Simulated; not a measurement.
The calculation used DFT PBE, scalar-relativistic, plane waves, PAW. Settings: cutoff 420 eV, Γ-centred meshes spaced at most about 0.3 Å⁻¹, and about 0.25 Å⁻¹ or finer for metals (2π included), Gaussian smearing. No spin polarisation.

Temperature and zero-point effects are left out.

Question: Order these relaxed structures of Sn2HgBN3 by energy, lowest first, with the energy over the lowest of them.
1.

```cif
data_structure
_symmetry_space_group_name_H-M 'P-62m'
_symmetry_Int_Tables_number 189
_cell_length_a 5.7079
_cell_length_b 5.7079
_cell_length_c 7.8813
_cell_angle_alpha 90.000
_cell_angle_beta 90.000
_cell_angle_gamma 120.000
_cell_volume 222.37
loop_
_atom_site_label
_atom_site_type_symbol
_atom_site_symmetry_multiplicity
_atom_site_Wyckoff_symbol
_atom_site_fract_x
_atom_site_fract_y
_atom_site_fract_z
_atom_site_occupancy
Sn1 Sn 2 d 0.33333 0.66667 0.50000 1
B1 B 1 b 0.00000 0.00000 0.50000 1
Hg1 Hg 1 a 0.00000 0.00000 0.00000 1
N1 N 3 g 0.25744 0.00000 0.50000 1
```

2.

```cif
data_structure
_symmetry_space_group_name_H-M 'C2'
_symmetry_Int_Tables_number 5
_cell_length_a 9.0469
_cell_length_b 5.2250
_cell_length_c 7.8064
_cell_angle_alpha 90.000
_cell_angle_beta 112.159
_cell_angle_gamma 90.000
_cell_volume 341.76
loop_
_atom_site_label
_atom_site_type_symbol
_atom_site_symmetry_multiplicity
_atom_site_Wyckoff_symbol
_atom_site_fract_x
_atom_site_fract_y
_atom_site_fract_z
_atom_site_occupancy
Sn1 Sn 4 c 0.37110 0.07181 0.61568 1
B1 B 2 b 0.50000 0.57138 0.50000 1
Hg1 Hg 2 a 0.50000 0.07195 0.00000 1
N1 N 2 b 0.50000 0.85086 0.50000 1
N2 N 4 c 0.13997 0.93129 0.50077 1
```

3.

```cif
data_structure
_symmetry_space_group_name_H-M 'P31m'
_symmetry_Int_Tables_number 157
_cell_length_a 5.3928
_cell_length_b 5.3928
_cell_length_c 7.9136
_cell_angle_alpha 90.000
_cell_angle_beta 90.000
_cell_angle_gamma 120.000
_cell_volume 199.31
loop_
_atom_site_label
_atom_site_type_symbol
_atom_site_symmetry_multiplicity
_atom_site_Wyckoff_symbol
_atom_site_fract_x
_atom_site_fract_y
_atom_site_fract_z
_atom_site_occupancy
Sn1 Sn 2 b 0.33333 0.66667 0.47608 1
B1 B 1 a 0.00000 0.00000 0.38833 1
Hg1 Hg 1 a 0.00000 0.00000 0.91546 1
N1 N 3 c 0.27174 0.00000 0.38491 1
```

4.

```cif
data_structure
_symmetry_space_group_name_H-M 'Amm2'
_symmetry_Int_Tables_number 38
_cell_length_a 3.3241
_cell_length_b 6.6542
_cell_length_c 9.2116
_cell_angle_alpha 90.000
_cell_angle_beta 90.000
_cell_angle_gamma 90.000
_cell_volume 203.76
loop_
_atom_site_label
_atom_site_type_symbol
_atom_site_symmetry_multiplicity
_atom_site_Wyckoff_symbol
_atom_site_fract_x
_atom_site_fract_y
_atom_site_fract_z
_atom_site_occupancy
Sn1 Sn 4 e 0.50000 0.74476 0.17920 1
B1 B 2 a 0.00000 0.50000 0.43301 1
Hg1 Hg 2 a 0.00000 0.50000 0.90015 1
N1 N 2 a 0.00000 0.50000 0.27148 1
N2 N 4 d 0.00000 0.18953 0.01847 1
```

Answer: 2 (0 meV/atom), 3 (291 meV/atom), 4 (344 meV/atom), 1 (432 meV/atom). Forms: cell 2 C2; cell 3 P31m; cell 4 Amm2; cell 1 P-62m. Origin: cell 1, cell 3 and cell 4, invented; cell 2, invented, then shaken at random and relaxed again.

Weakly bound directions are ill-defined at this level, which has no dispersion term (P31m, P-62m), and this can change margins and order among such cells. These runs have no spin–orbit coupling, which can matter for Hg. Cells relaxed within their symmetry can be saddle points. Some structure types and database cells were kept out of the candidates from the start, so a known form may be missing.
